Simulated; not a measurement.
input.yaml

```yaml
crystal:
  lattice:
    - [2.7505001182, 0.0, 0.0]
    - [-1.3752500591, 2.3820029755, 0.0]
    - [0.0, 0.0, 4.4915666931]
  atoms:
    - { symbol: Pd, position: [0.3333333333, 0.6666666667, 0.25] }
    - { symbol: Pd, position: [0.6666666667, 0.3333333333, 0.75] }
hamiltonian:
  xc: r2scan
  pseudopotentials:
    kind: paw
    paw:
      Pd: "pseudopotentials/Pd.paw"
basis:
  ecutwfc: 500
  fft_grid_basis: typed
kpoints:
  mp_grid: { grid: [13, 13, 7], shift: [0, 0, 0] }
magnetization:
  spin_polarized: false
scf:
  occupations: { method: fermi_dirac, width: 0.1 }
relax:
  max_steps: 60
  f_tol: 0.01
  cell: {}
output:
  write_density: true
  write_potential: true
  elf: true
  volumetric_format: npy
```

and its output:

```
Engine: dft, x86_64-unknown-linux-gnu
Pseudopotentials: kind: paw
Pseudopotential: Pd, paw, valence charge 18, recommended cutoff 500 eV (meta_gga) 
Functional definition: r2SCAN
  parameter k0 = 0.174
  parameter k1 = 0.065
  parameter a1 = 4.9479
  exchange = r2scan_x(k0 = k0, k1 = k1, a1 = a1)
  correlation = r2scan_c
Crystal: 2 atoms, lattice volume = 29.427 Å³
Basis set: ecut = 500 eV, 713 PW (Γ), exchange–correlation on 96×96×144 points (64 copies of the dense FFT grid, shifted against one another)
Bands: 22, of which v1, the nominal top of the filled ones, is band 18 counted from 1 (17 counted from 0)
Symmetry: 24 space group operations
Space group: P63/mmc (ITA 194), of the structure as read, at distance tolerance 3.1e-5 Å
k-points: 84 of 1183
Non-local potential: Pd, projectors of the file, l = 0: 2, l = 1: 2, l = 2: 2, l = 3: 1
PAW form: soft (Blöchl's): semilocal exchange-correlation on the pseudo side does not see the compensation charge
PAW frozen core: Pd, regenerated for the run's functional (the file was generated under x = pbe(κ = 0.804, μ = 0.2195149727645171), c = pbe(β = 0.06672455060314922))
PAW one-centre angular grid: Pd, 590 points (default); XC on 160 Gauss nodes
Initial density: superposition of atomic densities (neutral atoms: chi_scale 0, normalization atom), corrected by the library's trained network
Initial wavefunctions: pseudopotential atomic-orbital guess
Functional: x = r2scan, c = r2scan; τ floored in thin density (d = 2e-4 eV/Å³)
SCF iter   1: F=—  HF=-13971.454588 eV  |F-HF|=—  |Δ(HF+E_count)|=         —  Δρ=2.13e-2  dr2=9.87e-2  dr2_τ=1.66e-2  ethr=1.77e-3  ⟨swp⟩=5.0  Hψ=7798  notcnv=0
SCF iter   2: F=—  HF=-13971.461775 eV  |F-HF|=—  |Δ(HF+E_count)|=   7.19e-3  Δρ=9.01e-3  dr2=8.65e-3  dr2_τ=2.22e-3  ethr=2.74e-4  ⟨swp⟩=1.9  Hψ=2825  notcnv=0
SCF iter   3: F=—  HF=-13971.464344 eV  |F-HF|=—  |Δ(HF+E_count)|=   2.57e-3  Δρ=4.26e-3  dr2=3.77e-3  dr2_τ=1.79e-4  ethr=2.40e-5  ⟨swp⟩=1.1  Hψ=1908  notcnv=0
SCF iter   4: F=—  HF=-13971.464132 eV  |F-HF|=—  |Δ(HF+E_count)|=   2.12e-4  Δρ=8.17e-4  dr2=1.77e-4  dr2_τ=7.29e-6  ethr=1.05e-5  ⟨swp⟩=2.4  Hψ=2739  notcnv=0
SCF iter   5: F=—  HF=-13971.464221 eV  |F-HF|=—  |Δ(HF+E_count)|=   8.93e-5  Δρ=2.42e-4  dr2=9.23e-6  dr2_τ=9.40e-7  ethr=4.92e-7  ⟨swp⟩=2.1  Hψ=3000  notcnv=0
SCF iter   6: F=—  HF=-13971.464238 eV  |F-HF|=—  |Δ(HF+E_count)|=   1.65e-5  Δρ=6.29e-5  dr2=8.76e-7  dr2_τ=3.32e-8  ethr=2.56e-8  ⟨swp⟩=2.0  Hψ=2570  notcnv=0
SCF iter   7: F=-13971.464239 eV  HF=-13971.464239 eV  |F-HF|=1.11e-7  |Δ(HF+E_count)|=   1.46e-6  Δρ=1.82e-5  dr2=7.19e-8  dr2_τ=2.64e-9  ethr=2.78e-10  ⟨swp⟩=8.0  Hψ=11517  notcnv=0
...
SCF 8 converged in 4 iterations: F = -13971.477132 eV  dr2 = 3.51e-12
relax step   8: F+E_penalty+E_count = -13971.47713236 eV  Δ(F+E_penalty+E_count) = -9.799e-6 eV  max|allowed force component| = 3.701e-17 eV/Å  Δτ_max = 0.0000 Å  P = +0.000 GPa  Ω = 30.055 Å³  stress off target by 7.48e-4 GPa  SCF on the basis re-selected at this cell (its energy is not comparable with the rows above)  (4 SCF iters)
basis re-selected at this cell: Δ(F+E_penalty+E_count) = -9.799e-6 eV, ΔP = +0.000 GPa vs the last step (what re-selecting the basis moved, of the pressure what is left beyond the Pulay correction that the steps carried, after the strain that the cell walked since its last selection, with what the two solves' SCF thresholds leave and, on support functions, any second-order correction that the steps lacked; it is no measure of the basis error at this ecutwfc). This SCF's stress stands 7.48e-4 GPa from its target on what of the cell is left free (relax.cell.stress_tol is 5.00e-2 GPa) and its largest allowed force component is 3.70e-17 eV/Å (relax.f_tol is 1.00e-2 eV/Å): within both
SCF converged after 4 iterations
Free energy (F): -13971.477132 eV
Harris-Foulkes:  -13971.477132 eV  (|F-HF|=1.09e-11)
Internal energy: -13971.349252 eV  (E = F + TS)
E sigma→0 (E₀):  -13971.413192 eV
Entropy (-TS):   -0.127880 eV (-63.940 meV/atom)
Fermi energy:    19.145884 eV
--- Per-component energies (eV) ---
  E_band       = -322.949227
  E_kinetic    = 1030.621696
  E_local      = -3561.083586  (includes V_loc(G=0)·N_el)
  E_nonlocal   = 435.765181
  E_hartree    = 1448.959755
  E_xc         = -320.341921
  E_vxc        = -464.531450  (∫ρ·V_xc dr)
  E_paw        = -7544.393199  (= ΣΔE_a)
  E_vpaw       = -695.779735  (= ΣTr[D̂ρ^β])
  E_aug_tail   = 0.000218  (compensation charges beyond the density's cutoff)
  E_vtau       = 34.138935  (kinetic-family band-sum trace: ∫τ·v_τ [+ j·A + Jᵃ·Aᵃ] dr)
  E_ewald      = -5459.973221
  E_core_change = -0.904173  (= ΣΔE_core)
  E_smearing   = -0.127880  (= −TS)
  E_closure    = 0.000000  (closes the sum)
  Σ components = -13971.477132   (vs F -13971.477132, Δ=0.00e0)
--- Forces (eV/Å), atoms counted from 1 ---
  atom   1  Pd     0.00000000    -0.00000000     0.00000000
  atom   2  Pd    -0.00000000     0.00000000    -0.00000000
  max |Σ_I F_I| component: 9.25e-18 eV/Å
--- Stress (GPa, compression-positive) ---
       -0.000234       0.000000      -0.000000
        0.000000      -0.000234      -0.000000
       -0.000000      -0.000000       0.000748
  P = ⅓ Tr σ = 0.0001 GPa (0.001 kbar)
--- Band table (eV; the first three rows and the last of 84) ---
  k-point 0: bands = ["-67.2399", "-67.1923", "-32.2666", "-31.9816", "-31.9816", "-31.9312", "-31.9312", "-31.8894", "12.1254", "13.8516", "16.1495", "16.3748", "16.3748", "16.7191", "16.7191", "17.4355", "17.4355", "18.8477", "18.8477", "20.2858", "26.3182", "36.9392"]
  k-point 1: bands = ["-67.2375", "-67.1947", "-32.2482", "-31.9791", "-31.9791", "-31.9337", "-31.9337", "-31.9083", "12.3060", "13.8863", "16.1043", "16.3345", "16.3345", "16.6644", "16.6644", "17.5676", "17.5676", "18.8233", "18.8233", "19.4810", "27.3912", "36.5752"]
  k-point 2: bands = ["-67.2309", "-67.2013", "-32.1966", "-31.9721", "-31.9721", "-31.9614", "-31.9406", "-31.9406", "12.8084", "13.9510", "16.0193", "16.2830", "16.2830", "16.5324", "16.5324", "17.8750", "17.8750", "17.9856", "18.7275", "18.7275", "29.6975", "35.9641"]
  k-point 83: bands = ["-67.1723", "-67.1713", "-32.2506", "-32.2500", "-32.1875", "-32.1682", "-31.9849", "-31.9780", "14.9407", "14.9984", "15.5009", "15.6094", "16.2665", "16.4135", "17.2293", "17.4489", "18.8901", "19.0115", "25.5097", "26.1749", "28.3929", "28.7560"]
--- Relaxed structure (6 steps of the walk, 6 accepted, 2 SCFs on fresh bases) ---
  F+E_penalty+E_count = -13971.47713236 eV   max|allowed force component| = 3.701e-17 eV/Å   (the final SCF, on the basis selected at the relaxed cell)
  cell:  # Å, volume = 30.0551 Å³
    - [2.747442329477027, 6.40573204822834e-33, -2.287741498273006e-34]
    - [-1.3737211647385135, 2.3793548527598007, 9.914237867023148e-19]
    - [-3.7358818667249234e-34, 1.8694544485988397e-18, 4.597591354406998]
  atoms:
    - { symbol: Pd, position: [0.3333333333333333, 0.6666666666666666, 0.24999999999999997] }
    - { symbol: Pd, position: [0.6666666666666665, 0.3333333333333333, 0.7499999999999999] }
```

Launched by

```sh
dft run input.yaml --threads 1 --pin off --max-ram 3584MiB --backend cpu --events-out ev --progress --plain --runs-dir out
```

On 1 thread of Intel(R) Xeon(R) Platinum 8259CL CPU @ 2.50GHz (Skylake/Cascade Lake) (shared host) this took about 66 s of wall time and 65 s of CPU time.
